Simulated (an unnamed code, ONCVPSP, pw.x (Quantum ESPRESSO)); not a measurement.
**Equation-of-state test of one ONCV potential (carbon)**

carbon (C), optimised norm-conserving Vanderbilt (ONCV), made with ONCVPSP 4.0.1.1 (patched build) (PBE, scalar-relativistic). Core [He], reference 2s2 2p1 (charge +1). Waves: 2s: rc 1.05 bohr, ncon 4, nbas 9, qcut 7.5 1/bohr, 2 projectors, debl 4.1 Ha; 2p: rc 2.65 bohr, ncon 3, nbas 7, qcut 4.5 1/bohr, 1 projector; d scattering state at 0.25 Ha: rc 2.85 bohr, ncon 4, nbas 8, qcut 3.3 1/bohr, 2 projectors, debl 3.6 Ha. Local part: polynomial inside 0.65 bohr (lpopt 5, dvloc0 2 Ha). Core correction: Teter function, fcfact 2.5, rcfact 1.15.

Atomic tests: cutoffs needed: 21 Ha and 27 Ha (the cutoffs (Ha) at which the residual kinetic energy of the hardest occupied pseudo-wave falls to 1 and 0.1 mHa per electron); ghost test: no bound ghost flagged; GHOST(+) flagged for p at 5.9 eV, d at 352.5 eV; largest excitation error: +1241 meV (all-electron minus pseudo) for 2s1 2p0, out of 4 test configurations.

Crystal test: diamond C in pw.x 7.5, no spin, 13³ k-points, Fermi–Dirac smearing 0.01 Ry, cutoffs 65/260 Ry. The reference is all-electron LAPW (unnamed code) with the same functional, mesh and smearing; V0 and B0 come from Birch–Murnaghan fits to the pressures at five volumes. Errors are pseudo minus all-electron; Δ is the rms difference of the E(V) curves that follow from these fits, minima aligned, over ±6 % about the mean V0. Mesh and smearing are coarse, so the numbers serve the comparison and aren't converged zero-temperature values; the lattice is a test structure that the element need not adopt.

All-electron: a0 = 3.572 Å (V0 = 5.69 Å³/atom), B0 = 433.5 GPa.

Question: How far does the potential miss the all-electron equation of state?

Answer: converged, but broken (pressure over 100 GPa off). The pressure does not cross zero within the volumes sampled, so no fit is given. The largest radius (2.85 bohr) exceeds half the bond length (1.46 bohr), so the spheres overlap, which is one possible source of error among others. The generator flags a localised state at positive energy (p at 6 eV). The pseudo pressure rises with volume over the whole range, a mechanical instability. A pressure error of this size marks a broken potential; the numbers have no physical meaning.

| V (Å³/atom) | P all-electron (GPa) | P pseudo (GPa) |
| --- | --- | --- |
| 5.386 | 26.82 | -396.04 |
| 5.527 | 13.67 | -376.83 |
| 5.669 | 1.97 | -358.03 |
| 5.811 | -8.43 | -339.73 |
| 5.952 | -17.68 | -322.13 |

Question: At the middle volume, how do free energy and pressure move when the wave cutoff is lowered (ecutrho kept at four times it)?

Answer:

| cutoff (Ry) | shift of F (meV/atom) | shift of P (GPa) |
| --- | --- | --- |
| 29 | +709.8 | +56.25 |
| 39 | +358.5 | +39.15 |
| 52 | +125.4 | +14.50 |

The run at the middle volume (84 k-points, 9 iterations) took about 20 s on one core of a shared host (Neoverse-N1, 64 threads, 124 GiB, load 46).
